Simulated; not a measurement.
Here is an unrelaxed guess for Si.

```
Si
1.0
     1.81161    1.04594   11.85314
    -1.81161    1.04594   11.85314
     0.00000   -2.09187   11.85314
Si
8
Direct
  0.82293 0.82293 0.82293
  0.23953 0.23953 0.23953
  0.65619 0.65619 0.65619
  0.40626 0.40626 0.40626
  0.59374 0.59374 0.59374
  0.34381 0.34381 0.34381
  0.76047 0.76047 0.76047
  0.17707 0.17707 0.17707
```

Computed with DFT PBE, scalar-relativistic, plane waves, PAW. Cutoff 420 eV; k points 6×6×6 on the computed 8-atom cell (Γ-centred); Gaussian smearing, width 0.10 eV; no spin polarisation.

Energies count from the standard state of Si at the same level.

Problem. What does a single point on this coarse mesh give?

Solution. The pressure is 25.8 GPa (the mean over three directions, positive in compression), the largest force is 0.14 eV/Å, and the energy is +0.26 eV/atom against the standard state. The shortest distance is 2.22 Å.

Problem. Is it a good guess?

Solution. A rough one: relaxing gains about 0.25 eV/atom in 9 ionic steps and ends at +0.004 eV/atom on the finer mesh. The symmetry stays R-3m (No. 166). The volume per atom grows by 21.4 %, from 16.8 to 20.4 Å³. The shortest distance goes from 2.22 Å (Si–Si) to 2.36 Å (Si–Si). Conventional cell: a = 3.859 Å, c = 38.040 Å. Around Si on its first site lie 4 Si at 2.36–2.37 Å; around Si on its second site lie 4 Si at 2.37 Å; around Si on its third site lie 4 Si at 2.37–2.38 Å; 1 more site not described.

The last run used a 12×12×12 mesh for its 8-atom cell and Gaussian smearing of 0.02 eV. The relaxation can't lower the symmetry of the start, and the grade says only how near the guess is to its own end. A structure relaxed within its symmetry needn't be a true minimum.

Wall time of the runs with 8 atoms in the input, where recorded: PBE single point, 2.5 s; PBE cell relaxation (2 runs), 9.2 to 44 s each. They ran on one thread of AMD EPYC 9R45 (Zen 5). Launch command: `dft run input.yaml --threads 1 --pin off --max-ram 2560MiB --backend cpu --events-out ev --progress --plain --runs-dir out`. Each time covers all that its run computed. The hosts were shared, and the program was a development build.
